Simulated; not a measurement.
# The perfect armchair MoS2 nanoribbon (N = 8, bare edges), part 2 of 4

What gap, if any, does the armchair MoS2 nanoribbon (N = 8, bare edges) have, and how does it change with the functional and under strain?

DFT PBE, plane waves, PAW; relaxation of a wire's period (the session's first sound run).

So far. Step 2 (Relaxation of atoms and period): The cell's length comes to 5.471 Å with no moment.

## 3. The wire at its relaxed period

This step: DFT PBE, plane waves, PAW; bands of a perfect wire.

At the relaxed period the bands are computed along the axis; those that cross an energy going forward count the channels that a perfect wire would open there.

input.yaml

```yaml
crystal:
  lattice:
    - [18.13, 0.0, 0.0]
    - [0.0, 10.12, 0.0]
    - [0.0, 0.0, 5.4714694772]
  atoms:
    - { symbol: Mo, position: [0.202443002, 0.5, 0.021644265] }
    - { symbol: Mo, position: [0.36813777, 0.5, 0.993755437] }
    - { symbol: Mo, position: [0.54388324, 0.5, 0.000482437] }
    - { symbol: Mo, position: [0.724426778, 0.5, 0.008495525] }
    - { symbol: S, position: [0.187902421, 0.653704229, 0.324493682] }
    - { symbol: S, position: [0.187902421, 0.346295771, 0.324493682] }
    - { symbol: S, position: [0.366074272, 0.651403514, 0.334424153] }
    - { symbol: S, position: [0.366074272, 0.348596486, 0.334424153] }
    - { symbol: S, position: [0.54339189, 0.655082607, 0.333541443] }
    - { symbol: S, position: [0.54339189, 0.344917393, 0.333541443] }
    - { symbol: S, position: [0.718844255, 0.65797759, 0.328685222] }
    - { symbol: S, position: [0.718844255, 0.34202241, 0.328685222] }
    - { symbol: Mo, position: [0.275573222, 0.5, 0.508495525] }
    - { symbol: Mo, position: [0.45611676, 0.5, 0.500482437] }
    - { symbol: Mo, position: [0.63186223, 0.5, 0.493755437] }
    - { symbol: Mo, position: [0.797556998, 0.5, 0.521644265] }
    - { symbol: S, position: [0.281155745, 0.65797759, 0.828685222] }
    - { symbol: S, position: [0.281155745, 0.34202241, 0.828685222] }
    - { symbol: S, position: [0.45660811, 0.655082607, 0.833541443] }
    - { symbol: S, position: [0.45660811, 0.344917393, 0.833541443] }
    - { symbol: S, position: [0.633925728, 0.651403514, 0.834424153] }
    - { symbol: S, position: [0.633925728, 0.348596486, 0.834424153] }
    - { symbol: S, position: [0.812097579, 0.653704229, 0.824493682] }
    - { symbol: S, position: [0.812097579, 0.346295771, 0.824493682] }
kpoints:
  mp_grid: { grid: [1, 1, 15] }
  band_path: { path: ["Γ", Z], npoints: 50 }
scf:
  occupations: { method: fermi_dirac, width: 0.05 }
hamiltonian:
  xc: pbe
output:
  dos: { e_range: [-5, 4] }
  write_potential: true
  write_density: true
  volumetric_format: npy
  elf: true
```

Started as:

```console
> dft run input.yaml --threads 4 --pin off --max-ram 16384MiB --backend cpu --events-out ev --progress --plain --runs-dir out
```

Numbers of over 12 decimals in the logs are rounded to 6 here.

Output:

```text
[...]
Crystal: 24 atoms, lattice volume = 1003.881 Å³
Basis set: ecut = 420 eV, 19591 PW (Γ)
Bands: 128, of which v1, the nominal top of the filled ones, is band 104 counted from 1 (103 counted from 0)
Symmetry: 4 space group operations
[...]
k-points: 8 of 15 (time reversal used)
[...]
SCF iter   1: F=—  HF=-54094.744443 eV  |F-HF|=—  |Δ(HF+E_count)|=         —  Δρ=8.64e-3  dr2=9.50e-1  ethr=1.77e-3  ⟨swp⟩=8.0  Hψ=4593  notcnv=0  defer=13
[...]
SCF iter  13: F=-54094.660944 eV  HF=-54094.660944 eV  |F-HF|=9.56e-9  |Δ(HF+E_count)|=   2.63e-8  Δρ=9.37e-7  dr2=1.96e-8  ethr=4.81e-11  ⟨swp⟩=8.4  Hψ=3516  notcnv=0
SCF 1 converged in 13 iterations: F = -54094.660944 eV  dr2 = 1.96e-8
[...]
NSCF: frozen V_eff on 51 k-points
WARN: The output density's exchange-correlation potential varies sharply where the density is thin. Do not read a vacuum level from v_tot or v_xc, or from such a field of the output density. On a cell that repeats whose density bears no net charge and no dipole along the vacuum's axis use v_es (v_loc + v_h of the components); under efield.dipole_correction with no amplitude use v_es + v_field, which holds any externa [...]
SCF converged after 13 iterations
Free energy (F): -54094.660944 eV
[...]
Internal energy: -54094.656753 eV  (E = F + TS)
E sigma→0 (E₀):  -54094.658848 eV
Entropy (-TS):   -0.004191 eV (-0.175 meV/atom)
Fermi energy:    1.599268 eV
[...]
--- Band table (eV; the first three rows and the last of 8) ---
  k-point 0: bands = [... 100 lower, 1.0359, 1.0534, 1.3080, 1.3492, 1.8800, 1.9318, 1.9380, 1.9464, ... 20 higher]
  k-point 1: bands = [... 100 lower, 1.0333, 1.0619, 1.3061, 1.3291, 1.8994, 1.9339, 1.9484, 1.9512, ... 20 higher]
  k-point 2: bands = [... 100 lower, 1.0319, 1.0833, 1.2785, 1.2932, 1.9249, 1.9529, 1.9570, 2.0105, ... 20 higher]
  k-point 7: bands = [... 100 lower, 1.0953, 1.1059, 1.1889, 1.1979, 1.9727, 1.9752, 2.4009, 2.4256, ... 20 higher]
```

Elapsed: 91 s, on 4 threads of Intel Xeon Platinum 8559C (Emerald Rapids), shared host; peak memory 5.3 GiB.

In the SCF lines HF is the Harris–Foulkes energy and dr2 the Hartree energy of the density residual, in eV; the loop may stop once dr2 is under the threshold and the program's other checks hold. Hψ counts applications of the Hamiltonian.

This step gave:

```
energy at zero smearing : -54094.6588 eV
band gap                : 0.5308 eV
```

The electronic bands at the labelled points (eV, zero at the Fermi level; v1 is the highest filled band, c1 the lowest empty one):

| point | v4 | v3 | v2 | v1 | c1 | c2 | c3 | c4 |
| --- | --- | --- | --- | --- | --- | --- | --- | --- |
| Γ | -0.56 | -0.55 | -0.29 | -0.25 | 0.28 | 0.33 | 0.34 | 0.35 |
| halfway | -0.55 | -0.48 | -0.41 | -0.36 | 0.32 | 0.36 | 0.52 | 0.58 |
| Z | -0.50 | -0.50 | -0.41 | -0.41 | 0.38 | 0.38 | 0.83 | 0.83 |

Valence density in the cb plane at fractional x = 0.276, with atoms of Mo and S within 0.2 Å of it. It is the smooth field of the valence electrons, not physical close to the nuclei.

Ten steps, logarithmic in the rise over the least value, from '0' (0.0 e/Å³) to '9' (6.4 e/Å³), each cell a mean:
```
000000000000000
000000000000000
000000000000000
000000000000000
000000000011111
100000000123443
311111111245665
421122222356555
421222333456556
422223455556665
332235798754444
333336999853333
333235899854333
332224677655554
422223344456665
421122222456456
321111111356665
210011101235554
100000000012332
000000000000110
000000000000000
000000000000000
000000000000000
000000000000000
```
Columns run along c (5.5 Å), rows up along b (10.1 Å). Atoms in or near the plane, at fractional coordinates: Mo at (0.51, 0.50), S at (0.83, 0.66), S at (0.83, 0.34).

ELF in the cb plane at fractional x = 0.276, with atoms of Mo and S within 0.2 Å of it. It is the smooth field of the valence electrons, not physical close to the nuclei.

Ten even steps from '0' (0.00) to '9' (0.93), each cell a mean:
```
000000000000000
000000000000000
000000000001221
000000000024553
200000000157886
500000000379998
610000001589999
720011112686248
720011112686138
521111233478778
432212677535555
344424756721222
333323767623333
422111466457776
621111122587468
720011112685027
720001101588678
610000000489999
300000000268998
100000000036775
000000000013432
000000000000110
000000000000000
000000000000000
```
Columns run along c (5.5 Å), rows up along b (10.1 Å). Atoms in or near the plane, at fractional coordinates: Mo at (0.51, 0.50), S at (0.83, 0.66), S at (0.83, 0.34).

Electrostatic potential energy in the cb plane at fractional x = 0.276, with atoms of Mo and S within 0.2 Å of it. With pseudopotentials it is smooth inside the atoms' cores, unlike the true potential.

Values in eV, 24 rows by 15 columns, each cell a mean:
```
  7   7   7   7   7   7   7   7   7   7   7   7   7   7   7
  7   7   7   7   7   7   7   7   7   7   7   7   7   7   7
  7   7   7   7   7   7   7   7   7   7   7   7   7   7   7
  7   7   7   7   7   7   7   7   7   7   7   7   7   7   7
  7   7   7   7   7   7   7   7   7   7   6   6   6   6   6
  5   6   7   7   7   7   7   7   6   6   4   1  -1   0   3
  2   5   6   6   6   6   6   6   6   4  -3 -19 -28 -25  -9
 -2   4   6   6   5   5   5   5   5   1 -15 -35 -30 -34 -26
 -2   4   5   5   4   3   2   1   1  -1 -15 -35 -31 -35 -26
  1   3   4   4   3  -1  -9 -16 -15  -8  -7 -19 -28 -25  -9
  1   2   3   3   0 -12 -33 -40 -39 -30 -10  -3  -3  -2  -1
  0   1   3   3  -2 -22 -40 -40 -40 -39 -17  -1   1   1   0
  0   1   3   3  -2 -19 -39 -40 -40 -37 -14  -2   1   0   0
  1   3   4   4   1  -6 -22 -33 -31 -19  -7  -8 -13 -10  -3
  0   4   5   5   4   2  -2  -5  -4  -3 -10 -29 -35 -34 -18
 -3   4   5   5   5   4   4   4   3   0 -17 -35 -27 -33 -29
  0   5   6   6   6   6   6   6   5   2 -10 -31 -35 -34 -19
  4   6   6   6   6   6   6   6   6   5   1  -7 -14 -11  -1
  6   7   7   7   7   7   7   7   7   6   5   4   3   4   5
  7   7   7   7   7   7   7   7   7   7   7   6   6   6   7
  7   7   7   7   7   7   7   7   7   7   7   7   7   7   7
  7   7   7   7   7   7   7   7   7   7   7   7   7   7   7
  7   7   7   7   7   7   7   7   7   7   7   7   7   7   7
  7   7   7   7   7   7   7   7   7   7   7   7   7   7   7
```
Columns run along c (5.5 Å; values clipped at the 3rd and 97th percentile), rows up along b (10.1 Å). Atoms in or near the plane, at fractional coordinates: Mo at (0.51, 0.50), S at (0.83, 0.66), S at (0.83, 0.34).

The gap is 0.531 eV, with spin left out.

## 4. Levels at the same atoms, k-mesh 1×1×11

This step: DFT LDA, plane waves, PAW; bands of a perfect wire at the PBE geometry.

The atoms stay at the PBE geometry and the functional changes. At fixed atoms LDA and the gradient-corrected functionals usually give like bands; this run checks that. Against the first PBE run of this kind, the mesh along the wire has 11 points against 15.

Edit input.yaml of step 3 so:

```diff
@@ -31,3 +31,3 @@
 kpoints:
-  mp_grid: { grid: [1, 1, 15] }
+  mp_grid: { grid: [1, 1, 11] }
   band_path: { path: ["Γ", Z], npoints: 50 }
@@ -36,8 +36,2 @@
 hamiltonian:
-  xc: pbe
-output:
-  dos: { e_range: [-5, 4] }
-  write_potential: true
-  write_density: true
-  volumetric_format: npy
-  elf: true
+  xc: lda
```

Output:

```text
[...]
Crystal: 24 atoms, lattice volume = 1003.881 Å³
Basis set: ecut = 420 eV, 19591 PW (Γ)
Bands: 128, of which v1, the nominal top of the filled ones, is band 104 counted from 1 (103 counted from 0)
Symmetry: 4 space group operations
[...]
k-points: 6 of 11 (time reversal used)
[...]
SCF iter   1: F=—  HF=-52668.491712 eV  |F-HF|=—  |Δ(HF+E_count)|=         —  Δρ=8.84e-3  dr2=8.62e-1  ethr=1.77e-3  ⟨swp⟩=8.2  Hψ=3438  notcnv=0  defer=11
[...]
SCF iter  14: F=-52668.358699 eV  HF=-52668.358699 eV  |F-HF|=9.39e-10  |Δ(HF+E_count)|=   1.38e-8  Δρ=5.65e-7  dr2=4.49e-9  ethr=4.81e-11  ⟨swp⟩=1.0  Hψ=1751  notcnv=0
SCF 1 converged in 14 iterations: F = -52668.358699 eV  dr2 = 4.49e-9
[...]
SCF converged after 14 iterations
Free energy (F): -52668.358699 eV
[...]
Internal energy: -52668.351805 eV  (E = F + TS)
E sigma→0 (E₀):  -52668.355252 eV
Entropy (-TS):   -0.006894 eV (-0.287 meV/atom)
Fermi energy:    1.354255 eV
[...]
--- Band table (eV; the first three rows and the last of 6) ---
  k-point 0: bands = [... 100 lower, 0.8302, 0.8454, 1.0915, 1.1312, 1.6087, 1.6598, 1.6711, 1.6786, ... 20 higher]
  k-point 1: bands = [... 100 lower, 0.8264, 0.8621, 1.0876, 1.0960, 1.6460, 1.6612, 1.6802, 1.6970, ... 20 higher]
  k-point 2: bands = [... 100 lower, 0.8316, 0.8979, 1.0199, 1.0592, 1.6447, 1.6824, 1.7535, 1.8078, ... 20 higher]
  k-point 5: bands = [... 100 lower, 0.8906, 0.9049, 0.9716, 0.9842, 1.6925, 1.6958, 2.1374, 2.1637, ... 20 higher]
```

Run time: 82 s. Hardware: 4 threads; peak memory 5 GiB; 5.4 min of CPU time.

This step gave:

* energy at zero smearing: -52668.3553 eV
* band gap: 0.4775 eV

Electronic bands along the path, in eV, zero at the Fermi level; v1 is the highest filled band, c1 the lowest empty one:

| point | v4 | v3 | v2 | v1 | c1 | c2 | c3 | c4 |
| --- | --- | --- | --- | --- | --- | --- | --- | --- |
| Γ | -0.52 | -0.51 | -0.26 | -0.22 | 0.25 | 0.31 | 0.32 | 0.32 |
| halfway | -0.51 | -0.44 | -0.38 | -0.33 | 0.29 | 0.33 | 0.51 | 0.56 |
| Z | -0.46 | -0.46 | -0.38 | -0.38 | 0.34 | 0.34 | 0.81 | 0.81 |

The gap is 0.478 eV, against 0.531 eV under PBE at the relaxed period.

## 5. Levels at the same atoms, k-mesh 1×1×11 (run 2)

This step: DFT PBEsol, plane waves, PAW; bands of a perfect wire at the PBE geometry.

The atoms stay at the PBE geometry and the functional changes. At fixed atoms LDA and the gradient-corrected functionals usually give like bands; this run checks that. Against the first PBE run of this kind, the mesh along the wire has 11 points against 15.

Edit input.yaml of step 4 so:

```diff
@@ -36,2 +36,2 @@
 hamiltonian:
-  xc: lda
+  xc: pbesol
```

Output:

```text
[...]
Crystal: 24 atoms, lattice volume = 1003.881 Å³
Basis set: ecut = 420 eV, 19591 PW (Γ)
Bands: 128, of which v1, the nominal top of the filled ones, is band 104 counted from 1 (103 counted from 0)
Symmetry: 4 space group operations
[...]
k-points: 6 of 11 (time reversal used)
[...]
--- Band table (eV; the first three rows and the last of 6) ---
  k-point 0: bands = [... 100 lower, 0.9968, 1.0138, 1.2638, 1.3053, 1.8224, 1.8700, 1.8713, 1.8784, ... 20 higher]
  k-point 1: bands = [... 100 lower, 0.9925, 1.0297, 1.2585, 1.2680, 1.8601, 1.8620, 1.8816, 1.9095, ... 20 higher]
  k-point 2: bands = [... 100 lower, 0.9961, 1.0632, 1.1890, 1.2283, 1.8497, 1.8875, 1.9671, 2.0205, ... 20 higher]
  k-point 5: bands = [... 100 lower, 1.0540, 1.0688, 1.1363, 1.1489, 1.9011, 1.9045, 2.3452, 2.3735, ... 20 higher]
[key lines of the parts left out:]
SCF converged after 14 iterations
Free energy (F): -53352.126819 eV
Fermi energy:    1.543609 eV
```

It took 80 s on 4 threads; peak memory 5 GiB.

Electronic bands along the path, in eV, zero at the Fermi level; v1 is the highest filled band, c1 the lowest empty one:

| point | v4 | v3 | v2 | v1 | c1 | c2 | c3 | c4 |
| --- | --- | --- | --- | --- | --- | --- | --- | --- |
| Γ | -0.55 | -0.53 | -0.28 | -0.24 | 0.28 | 0.33 | 0.33 | 0.33 |
| halfway | -0.54 | -0.46 | -0.40 | -0.35 | 0.31 | 0.35 | 0.53 | 0.59 |
| Z | -0.48 | -0.48 | -0.40 | -0.40 | 0.36 | 0.36 | 0.84 | 0.84 |

The gap is 0.517 eV, against 0.531 eV under PBE at the relaxed period.

## 6. Another level of theory, cutoff 500 eV, k-mesh 1×1×11

This step: DFT r2SCAN, plane waves, PAW; bands of a perfect wire at the PBE geometry.

The atoms stay at the PBE geometry and the functional changes. r2SCAN also reads the kinetic-energy density; it often gives larger moments and wider gaps than PBE, at a higher cost. Against the first PBE run of this kind, the cutoff is 500 eV against 420 and the mesh along the wire has 11 points against 15.

Edit input.yaml of step 5 so:

```diff
@@ -36,2 +36,2 @@
 hamiltonian:
-  xc: pbesol
+  xc: r2scan
```

Output:

```text
[...]
Crystal: 24 atoms, lattice volume = 1003.881 Å³
Basis set: ecut = 500 eV, 25425 PW (Γ), exchange–correlation on 540×300×160 points (64 copies of the dense FFT grid, shifted against one another)
Bands: 128, of which v1, the nominal top of the filled ones, is band 104 counted from 1 (103 counted from 0)
Symmetry: 4 space group operations
[...]
k-points: 6 of 11 (time reversal used)
[...]
--- Band table (eV; the first three rows and the last of 6) ---
  k-point 0: bands = [... 100 lower, 0.8472, 0.8641, 1.1265, 1.1713, 1.8711, 1.9171, 1.9511, 1.9595, ... 20 higher]
  k-point 1: bands = [... 100 lower, 0.8437, 0.8784, 1.1207, 1.1337, 1.9060, 1.9467, 1.9530, 1.9652, ... 20 higher]
  k-point 2: bands = [... 100 lower, 0.8465, 0.9085, 1.0567, 1.0926, 1.9427, 1.9776, 2.0051, 2.0570, ... 20 higher]
  k-point 5: bands = [... 100 lower, 0.9042, 0.9195, 1.0125, 1.0247, 2.0009, 2.0053, 2.3601, 2.3886, ... 20 higher]
[key lines of the parts left out:]
SCF converged after 14 iterations
Free energy (F): -54248.592083 eV
Fermi energy:    1.513519 eV
```

Elapsed: 2.2 min, on 4 threads; peak memory 7.4 GiB.

The gap is 0.700 eV, against 0.531 eV under PBE at the relaxed period.

## 7. Comparing the runs

Times are for 4 threads of Intel Xeon Platinum 8559C (Emerald Rapids), shared host. The runs compared:

| no. | level | band gap (eV) | time | memory (GiB) |
| --- | --- | --- | --- | --- |
| 1 | LDA | 0.4775 | 82 s | 5.0 |
| 2 | PBEsol | 0.5171 | 80 s | 5.0 |
| 3 | r2SCAN | 0.6998 | 2.2 min | 7.4 |

## 8. With spin-orbit coupling, k-mesh 1×1×10

This step: DFT PBE, plane waves, fully relativistic PAW; bands of a perfect wire with spin-orbit coupling.

Spin-orbit coupling mixes the spins and splits bands that cross or touch without it, so it can open or close channels. Fully relativistic datasets take the place of the scalar ones. Against the first PBE run of this kind, the mesh along the wire has 10 points against 15.

Edit input.yaml of step 6 so:

```diff
@@ -31,3 +31,3 @@
 kpoints:
-  mp_grid: { grid: [1, 1, 11] }
+  mp_grid: { grid: [1, 1, 10] }
   band_path: { path: ["Γ", Z], npoints: 50 }
@@ -36,2 +36,6 @@
 hamiltonian:
-  xc: r2scan
+  xc: pbe
+  pseudopotentials: { kind: paw_fr }
+magnetization:
+  noncollinear: true
+  spin_orbit: true
```

Output:

```text
[...]
non-collinear run that drives no moment, with spin-orbit: no starting moment large enough to seed its density (crystal.atoms[].spin), no starting occupations that ask for one, no magnetisation constraint and no magnetic field, so the semilocal B_xc is pinned to zero
Crystal: 24 atoms, lattice volume = 1003.881 Å³
Basis set: ecut = 420 eV, 19591 PW (Γ)
[...]
k-point 0: bands = [... 204 lower, 1.3075, 1.3075, 1.3554, 1.3554, 1.8822, 1.8822, 1.9275, 1.9275, ... 44 higher]
  k-point 1: bands = [... 204 lower, 1.2958, 1.2958, 1.3167, 1.3167, 1.9128, 1.9128, 1.9342, 1.9342, ... 44 higher]
  k-point 2: bands = [... 204 lower, 1.2235, 1.2235, 1.2684, 1.2684, 1.9195, 1.9195, 1.9565, 1.9565, ... 44 higher]
  k-point 5: bands = [... 204 lower, 1.1963, 1.1963, 1.1963, 1.1963, 1.9733, 1.9733, 1.9733, 1.9733, ... 44 higher]
[key lines of the parts left out:]
SCF converged after 17 iterations
Magnetization: |M| = 0.0000 μB,  M = (+0.0000, +0.0000, +0.0000) μB
Free energy (F): -54104.100261 eV
Fermi energy:    1.600921 eV
```

Wall time 16 min (4 threads); peak memory 14 GiB; 62 min of CPU time.

Numbers from this step:

| Property | Result |
| --- | --- |
| energy at zero smearing | -54104.0981 eV |
| band gap | 0.5269 eV |

The electronic bands at the labelled points (eV, zero at the Fermi level; v1 is the highest filled band, c1 the lowest empty one):

| point | v4 | v3 | v2 | v1 | c1 | c2 | c3 | c4 |
| --- | --- | --- | --- | --- | --- | --- | --- | --- |
| Γ | -0.29 | -0.29 | -0.25 | -0.25 | 0.28 | 0.28 | 0.33 | 0.33 |
| halfway | -0.41 | -0.41 | -0.36 | -0.36 | 0.32 | 0.32 | 0.36 | 0.36 |
| Z | -0.40 | -0.40 | -0.40 | -0.40 | 0.37 | 0.37 | 0.37 | 0.37 |

The gap is 0.527 eV, against 0.531 eV under PBE at the relaxed period, with no moment.

(Continued in part 3 of 4.)

[Logs are printed without paths, hosts, clocks, repeated set-up lines and the standing remarks that a program may print on its own settings, such as how far it seeks lower states.]

[Hosts, paths, dates, database ids (printed as entryN), source tags and the programs' standing remarks are cut or masked in the printed files.]
